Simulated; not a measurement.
# Structure optimisation: iron, A15

Theory: DFT, revPBE, plane waves (420 eV) with PAW, scalar-relativistic. The PAW files were generated under PBE, with cores re-solved for the functional.

k-point mesh 6×6×6, Fermi-Dirac smearing 0.1 eV, no spin polarisation. Cell and atoms relax.

Starting structure:

```cif
data_structure
_symmetry_space_group_name_H-M 'P 1'
_symmetry_Int_Tables_number 1
_cell_length_a 4.5503
_cell_length_b 4.5503
_cell_length_c 4.5503
_cell_angle_alpha 90.000
_cell_angle_beta 90.000
_cell_angle_gamma 90.000
_cell_volume 94.21
loop_
_atom_site_label
_atom_site_type_symbol
_atom_site_fract_x
_atom_site_fract_y
_atom_site_fract_z
_atom_site_occupancy
Fe1 Fe 0.00000 0.00000 0.00000 1
Fe2 Fe 0.50000 0.50000 0.50000 1
Fe3 Fe 0.25000 0.00000 0.50000 1
Fe4 Fe 0.75000 0.00000 0.50000 1
Fe5 Fe 0.50000 0.25000 0.00000 1
Fe6 Fe 0.50000 0.75000 0.00000 1
Fe7 Fe 0.00000 0.50000 0.25000 1
Fe8 Fe 0.00000 0.50000 0.75000 1
```

Q: What cell does the relaxation end in?

A: Pm-3n with a = 4.402 Å; 10.66 Å³ per atom against 11.78 at the start (-9.5 %).

Q: How much energy does the relaxation gain?

A: 77.5 meV per atom.

Path of the relaxation (the plane waves are chosen anew near the end, which can shift the energy a little):

```
step  E − E(final) (meV/atom)  V (Å³/atom)  P (GPa)  max force (eV/Å)
   0                    77.53       11.777   -20.23             0.000
   1                     5.98       10.961    -6.75             0.000
   2                    -0.51       10.594     1.52             0.000
   3                    -0.77       10.660    -0.08             0.000
   4                    -0.77       10.656     0.00             0.000
   5                     0.00       10.656     0.08             0.000
   6                     0.00       10.660     0.00             0.000
   7                     0.00       10.660     0.00             0.000
```

Spin polarisation is off here; a magnetic state may lie lower.

Time and hardware: the revPBE relaxation behind this (8 atoms in its input) took 17 s on 4 threads of Intel Xeon Platinum 8124M (Skylake/Cascade Lake), with a peak memory of 0.57 GiB. Launch command: `dft run input.yaml --threads 4 --pin off --max-ram 8192MiB --backend cpu --events-out ev --progress --plain --runs-dir out`. The host was shared, so the time is rough. The program was a development build.
